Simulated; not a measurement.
Level of theory: DFT PBE, scalar-relativistic, plane waves, PAW. Settings: cutoff 420 eV, Γ-centred meshes spaced at most about 0.3 Å⁻¹, and about 0.25 Å⁻¹ or finer for metals (2π included), Gaussian smearing. Spin is collinear.

All energies are static (0 K, no zero-point motion).

**Question.** Order these relaxed structures of TaTiF₄ by energy, lowest first, with the energy over the lowest of them.
1.
(parallel moments up to 1.2 μB)
Space group P4/mmm (No. 123). a = 3.026 Å, b = 3.026 Å, c = 9.211 Å, α = 90.00°, β = 90.00°, γ = 90.00°
```json
{"atom": "Ti", "site": "1b", "symmetry": "4/mmm", "x": "0.0000", "y": "0.0000", "z": "0.5000"}
{"atom": "Ta", "site": "1a", "symmetry": "4/mmm", "x": "0.0000", "y": "0.0000", "z": "0.0000"}
{"atom": "F", "site": "1c", "symmetry": "4/mmm", "x": "0.5000", "y": "0.5000", "z": "0.0000"}
{"atom": "F", "site": "2h", "symmetry": "4mm", "x": "0.5000", "y": "0.5000", "z": "0.2470"}
{"atom": "F", "site": "1d", "symmetry": "4/mmm", "x": "0.5000", "y": "0.5000", "z": "0.5000"}
```

2.
(parallel moments up to 0.4 μB)
Space group F-43m (No. 216). a = 6.420 Å, b = 6.420 Å, c = 6.420 Å, α = 90.00°, β = 90.00°, γ = 90.00°
```
atom  site  symmetry       x       y       z
  Ti    4b      -43m  0.5000  0.0000  0.0000
  Ta    4c      -43m  0.2500  0.2500  0.2500
   F   16e       .3m  0.1249  0.3751  0.6249
```

**Answer.** 1 (0 meV/atom), 2 (290 meV/atom). Counting F atoms around Ta and Ti (those within 1.25 times the shortest such distance or 1.15 times the sum of covalent radii; the shortest distance is added where it is long for a bond): cell 1 has Ta 4, Ti 4; cell 2 has Ta 12, Ti 12 from 2.7 Å. Both come from invented guesses.

Spin–orbit coupling, which can matter for Ta, is left out. In such compounds of Ti a zero gap at this level may well be an artefact, since no Hubbard U is applied. Another magnetic order may lie lower. Cells relaxed within their symmetry can be saddle points. Some candidate types were left out of the draw beforehand, so a known form may be missing.
